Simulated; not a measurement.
Level of theory: DFT PBE, scalar-relativistic, plane waves, PAW. Several structures of Cr₄GeS₂ were relaxed, and the powder pattern of one of them was computed from 10° to 70° in 2θ (λ = 1.5406 Å; lines under 1 % are left out).

Cu Kα1 powder pattern (kinematic, no thermal factors).
2θ (°) (relative intensity): 16.86 (3), 24.61 (12), 25.27 (1), 30.54 (100), 34.10 (1), 38.72 (18), 40.48 (13), 42.92 (2), 44.14 (27), 50.46 (35), 51.90 (13), 53.93 (1), 54.96 (2), 55.30 (9), 55.58 (3), 58.25 (3), 58.84 (11), 61.42 (12), 65.06 (1), 66.59 (1), 68.05 (4), 69.55 (2)

Question: Which structure gives it?
A.

```
Cr Ge S
1.0
     3.29898    0.00000    0.00000
     0.00000    3.29898    0.00000
     0.00000    0.00000    8.94405
Cr Ge S
4 1 2
Direct
  0.50000 0.00000 0.00000
  0.00000 0.50000 0.00000
  0.50000 0.50000 0.24180
  0.50000 0.50000 0.75820
  0.00000 0.00000 0.50000
  0.00000 0.00000 0.80565
  0.00000 0.00000 0.19435
```

B.

```
Cr Ge S
1.0
     3.03001    0.00000    0.00000
     0.00000    1.85343    9.07151
     0.00000   -1.85343    9.07151
Cr Ge S
4 1 2
Direct
  0.50000 0.46054 0.46054
  0.00000 0.94955 0.94955
  0.50000 0.63765 0.63765
  0.00000 0.35123 0.35123
  0.00000 0.20791 0.20791
  0.50000 0.84798 0.84798
  0.50000 0.04344 0.04344
```

C.

```
Cr Ge S
1.0
     4.97928    0.00000    0.00000
     0.00000    4.97928    0.00000
     0.00000    0.00000    5.25422
Cr Ge S
4 1 2
Direct
  0.30262 0.30262 0.22496
  0.30262 0.69738 0.77504
  0.69738 0.69738 0.22496
  0.69738 0.30262 0.77504
  0.00000 0.00000 0.00000
  0.00000 0.50000 0.50000
  0.50000 0.00000 0.50000
```

D.

```
Cr Ge S
1.0
     4.93805    0.00000    0.00000
    -2.46902    4.27647    0.00000
     0.00000    0.00000    5.42953
Cr Ge S
4 1 2
Direct
  0.50000 0.00000 0.00000
  0.00000 0.50000 0.00000
  0.50000 0.50000 0.00000
  0.00000 0.00000 0.50000
  0.00000 0.00000 0.00000
  0.33333 0.66667 0.33559
  0.66667 0.33333 0.66441
```

Answer: C. Its strongest line, at 2θ = 30.54°, has d = λ/(2 sin θ) = 2.925 Å and is the (1 1 1) reflection of the conventional P-42m cell with a = 4.979 Å, c = 5.254 Å. The others have their strongest lines at 49.6° (A); 46.0° (B); 16.3° (D).

The cells needn't be stable.
